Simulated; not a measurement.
Level of theory: DFT PBE, scalar-relativistic, plane waves, PAW. All cells share a 420 eV cutoff and Γ-centred k meshes spaced at most about 0.3 Å⁻¹ (about 0.25 or finer for metals, 2π included). Collinear spin in cells that started with moments and kept them past the coarse steps, no spin elsewhere.

All energies are static (0 K, no zero-point motion). All come from trial cells, and lower structures may exist.

Problem. Order these relaxed structures of Li₄SiN by energy, lowest first, with the energy over the lowest of them.
A.

```xyz
6
Lattice="0.0000 3.9701 3.9701 3.9701 0.0000 3.9701 3.9701 3.9701 0.0000" Properties=species:S:1:pos:R:3 pbc="T T T"
Li    1.0111    2.9590    2.9590
Li    2.9590    1.0111    2.9590
Li    2.9590    2.9590    1.0111
Li    1.0111    1.0111    1.0111
Si    5.9551    5.9551    5.9551
N     0.0000    0.0000    0.0000
```

B.

```xyz
6
Lattice="4.1051 -4.2000 0.0000 4.1051 4.2000 0.0000 0.0000 0.0000 2.6472" Properties=species:S:1:pos:R:3 pbc="T T T"
Li    1.4447    0.0000    1.3236
Li    6.7656    0.0000    1.3236
Li    4.1051   -2.2794    0.0000
Li    4.1051    2.2794    0.0000
Si    4.1051    0.0000    1.3236
N     0.0000    0.0000    0.0000
```

C.

```xyz
6
Lattice="5.7056 0.0000 0.0000 0.0000 5.7056 0.0000 0.0000 0.0000 2.5198" Properties=species:S:1:pos:R:3 pbc="T T T"
Li    4.0047    4.0047    1.2599
Li    1.7008    1.7008    1.2599
Li    1.7008    4.0047    1.2599
Li    4.0047    1.7008    1.2599
Si    0.0000    0.0000    0.0000
N     2.8528    2.8528    0.0000
```

D.

```xyz
6
Lattice="3.4669 0.0000 0.0000 0.0000 3.4669 0.0000 0.0000 0.0000 6.3609" Properties=species:S:1:pos:R:3 pbc="T T T"
Li    0.0000    1.7335    1.4480
Li    1.7335    0.0000    1.4480
Li    0.0000    1.7335    4.9129
Li    1.7335    0.0000    4.9129
Si    0.0000    0.0000    3.1805
N     1.7335    1.7335    3.1805
```

Solution. C (0 meV/atom), B (64 meV/atom), D (331 meV/atom), A (666 meV/atom). Forms: C P4/mmm; B Cmmm; D P4/mmm; A F-43m. C holds Si–Si chains (shortest 2.52 Å) (bonds between like non-metal atoms; other contacts aren't counted).

Cells relaxed within their symmetry can be saddle points. Some structure types and database cells were kept out of the candidates from the start, so a known form may be missing.

Timing: 4 of the runs behind this (PBE cell relaxation; inputs of 6 atoms) took 14 s to 1.7 min of wall time each, on one thread of Intel Xeon 6975P-C (Granite Rapids). Launch command: `dft run input.yaml --threads 1 --pin off --max-ram 2560MiB --backend cpu --events-out ev --progress --plain --runs-dir out`. The hosts were shared, so the times are rough. The program was a development build.
